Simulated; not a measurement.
The calculation used DFT PBE, scalar-relativistic, plane waves, PAW. All cells share a 420 eV cutoff and Γ-centred k meshes spaced about 0.3 Å⁻¹ or finer (0.25 for metals, 2π included). Collinear spin where magnetic atoms keep a moment.

All energies are static (0 K, no zero-point motion).

Two relaxed structures of MoSe3:

A. (no moments)

```yaml
crystal:
  lattice:
    - [5.93340, 0.00000, 0.00000]
    - [-2.96670, 5.13848, 0.00000]
    - [0.00000, 0.00000, 5.78876]
  atoms:
    - { symbol: Mo, position: [0.66667, 0.33333, 0.50000] }
    - { symbol: Mo, position: [0.33333, 0.66667, 0.50000] }
    - { symbol: Se, position: [0.67759, 0.67759, 0.23757] }
    - { symbol: Se, position: [0.00000, 0.67759, 0.76243] }
    - { symbol: Se, position: [0.67759, 0.00000, 0.76243] }
    - { symbol: Se, position: [0.32241, 0.32241, 0.76243] }
    - { symbol: Se, position: [0.00000, 0.32241, 0.23757] }
    - { symbol: Se, position: [0.32241, 0.00000, 0.23757] }
```

B. (ferromagnetic moments up to 0.3 μB)

```yaml
crystal:
  lattice:
    - [3.21071, 0.00000, 0.00000]
    - [-1.60536, 2.78056, 0.00000]
    - [0.00000, 0.00000, 11.14253]
  atoms:
    - { symbol: Mo, position: [0.00000, 0.00000, 0.50000] }
    - { symbol: Se, position: [0.66667, 0.33333, 0.65384] }
    - { symbol: Se, position: [0.66667, 0.33333, 0.34616] }
    - { symbol: Se, position: [0.00000, 0.00000, 0.00000] }
```

Question: Which is lower in energy, and by how much?

Answer: B is lower, by 68 meV/atom. A has space group P-31m (No. 162), 22.1 Å³/atom and no gap on its mesh; B has space group P-6m2 (No. 187), 24.9 Å³/atom and no gap. Counting Se atoms around Mo (those within 1.25 times the shortest such distance or 1.15 times the sum of covalent radii), A and B both have Mo 6. Their magnetic states differ too, which can make part of the margin. Both come from trial cells of a structure search, whose lowest cell (P-62m, 29.1 Å³/atom) lies 57 meV/atom below the lower of the two.

Weakly bound directions are ill-defined at this level, which has no dispersion term (P-31m, P-6m2), and this can change margins and order among such cells. Another magnetic order may lie lower. Trial moments fell under 0.15 μB along the way in P-31m; another start might hold them. Cells relaxed within their symmetry can be saddle points. Some structure types and database cells were kept out of the candidates from the start, so a known form may be missing.

Time and hardware: 4 of the runs behind this (PBE cell relaxation; inputs of 4 to 8 atoms) took 64 s to 4 min of wall time each, on one thread of Arm Neoverse V1. Launch command: `dft run input.yaml --threads 1 --pin off --max-ram 2560MiB --backend cpu --events-out ev --progress --plain --runs-dir out`. The hosts were shared with other jobs. The program was a development build.
